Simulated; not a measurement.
All numbers below come from DFT PBE, scalar-relativistic, plane waves, PAW. Cutoff 420 eV, Γ-centred meshes of about 0.25 Å⁻¹ or finer for metals and 0.3 Å⁻¹ for insulators (2π included), Gaussian smearing. No spin polarisation.

These are static total energies at zero pressure.

Compare these two cells of RbZr₂Si₃, each relaxed at this level.

A.

```
CELL_PARAMETERS angstrom
6.31756 0.00000 0.00000
-3.15878 5.47117 0.00000
0.00000 0.00000 4.02415
ATOMIC_POSITIONS crystal
Rb 0.00000 0.00000 0.00000
Zr 0.33333 0.66667 0.00000
Zr 0.66667 0.33333 0.00000
Si 0.50000 0.00000 0.50000
Si 0.50000 0.50000 0.50000
Si 0.00000 0.50000 0.50000
```

B.

```
CELL_PARAMETERS angstrom
3.71075 0.00000 0.00000
0.00000 2.08220 9.62380
0.00000 -2.08220 9.62380
ATOMIC_POSITIONS crystal
Rb 0.00000 0.72355 0.72355
Zr 0.00000 0.04413 0.04413
Zr 0.50000 0.92088 0.92088
Si 0.50000 0.33874 0.33874
Si 0.00000 0.43164 0.43164
Si 0.50000 0.54083 0.54083
```

**Question.** Which would you expect to be lower, and how large is the difference?

**Answer.** A is lower, by 42 meV/atom. A has space group P6/mmm (No. 191), 23.2 Å³/atom and no gap on its mesh; B has space group Amm2 (No. 38), 24.8 Å³/atom and no gap. Counting Si atoms around Rb and Zr (those within 1.25 times the shortest such distance or 1.15 times the sum of covalent radii; a plus sign parts nearer from farther groups; a slash parts the counts of unlike sites), A has Rb 12, Zr 6 and B has Rb 4+2, Zr 6/6+2. The denser one is the lower, and pressure would at first widen the difference. In A, Rb is surrounded by 6 Zr at 3.65 Å, 12 Si at 3.75 Å and 2 Rb at 4.02 Å; Zr is surrounded by 6 Si at 2.72 Å, 3 Rb at 3.65 Å and 3 Zr at 3.65 Å; Si is surrounded by 4 Zr at 2.72 Å, 4 Si at 3.16 Å and 4 Rb at 3.75 Å. In B, Rb is surrounded by 4 Si at 3.56 Å, 2 Rb at 3.71 Å, 2 Si at 3.98 Å, 4 Zr at 4.03–4.23 Å, 2 Rb at 4.16 Å and 2 Si at 4.51 Å; Zr on its first site has 4 Si at 2.79 Å, 2 Si at 3.00 Å, 2 Zr at 3.01 Å, 2 Zr at 3.71 Å and 2 Rb at 4.03 Å; Si on its first site has 2 Si at 2.58 Å, 2 Zr at 2.61 Å and 4 Rb at 3.56 Å; 3 more sites not described. Both come from trial cells of a structure search, whose lowest cell (Cm, 26.1 Å³/atom) lies 36 meV/atom below the lower of the two.

Trial moments fell under 0.15 μB along the way in P6/mmm and Amm2; another start might hold them. With atoms moved at random, A ended within 5 meV/atom of its own energy, in a cell of lower symmetry. Other cells relaxed within their symmetry can be saddle points. Some types were kept out of the candidates beforehand, so the set may lack a known form.

Wall time of the runs with 6 atoms in the input, where recorded: PBE single point (2 runs), 11 to 45 s each; PBE cell relaxation (3 runs), 45 s to 7.6 min each. They ran on one thread of Arm Neoverse V1. Launch command: `dft run input.yaml --threads 1 --pin off --max-ram 2560MiB --backend cpu --events-out ev --progress --plain --runs-dir out`. This isn't a like-for-like benchmark. The hosts were shared with other jobs. The program was a development build.
